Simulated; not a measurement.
Computed with DFT PBE, scalar-relativistic, plane waves, PAW. All cells share a 420 eV cutoff and Γ-centred k meshes spaced at most about 0.3 Å⁻¹ (about 0.25 or finer for metals, 2π included). No spin polarisation.

Temperature and zero-point effects are left out.

Two forms of Ta₃TiN₄ were relaxed alike.

A.

```
CELL_PARAMETERS angstrom
3.09823 -4.37349 0.00000
3.09823 4.37349 0.00000
0.00000 0.00000 3.09740
ATOMIC_POSITIONS crystal
Ti 0.00000 0.00000 0.50000
Ta 0.00000 0.50000 0.00000
Ta 0.50000 0.50000 0.50000
Ta 0.50000 0.00000 0.00000
N 0.24345 0.24345 0.00000
N 0.24623 0.75377 0.50000
N 0.75377 0.24623 0.50000
N 0.75655 0.75655 0.00000
```

B.

```
CELL_PARAMETERS angstrom
5.87447 0.00000 0.00000
-2.93724 5.08744 0.00000
0.00000 0.00000 2.85512
ATOMIC_POSITIONS crystal
Ti 0.66667 0.33333 0.50000
Ta 0.16817 0.33634 0.50000
Ta 0.16817 0.83183 0.50000
Ta 0.66366 0.83183 0.50000
N 0.00000 0.00000 0.00000
N 0.99905 0.49953 0.00000
N 0.50047 0.00095 0.00000
N 0.50047 0.49953 0.00000
```

Question: Which is lower in energy, and by how much?

Answer: B is lower, by 104 meV/atom. A has Ti and Ta ordered on rock salt sites, space group Cmmm (No. 65), 10.5 Å³/atom and no gap on its mesh; B has Ti and Ta ordered on tungsten carbide sites, space group P-6m2 (No. 187), 10.7 Å³/atom and no gap. Counting N atoms around Ta and Ti (those within 1.25 times the shortest such distance or 1.15 times the sum of covalent radii, 1.27 where that leaves under three), A and B both have Ta 6, Ti 6. Both come from invented guesses. The lowest form computed isn't among them: it has Ti and Ta ordered on tungsten carbide sites, space group P-6m2 (No. 187), 10.7 Å³/atom and lies 18 meV/atom below the best shown.

These runs have no spin–orbit coupling, which can matter for Ta. Cells relaxed within their symmetry can be saddle points. Some candidate types were left out of the draw beforehand, so a known form may be missing.
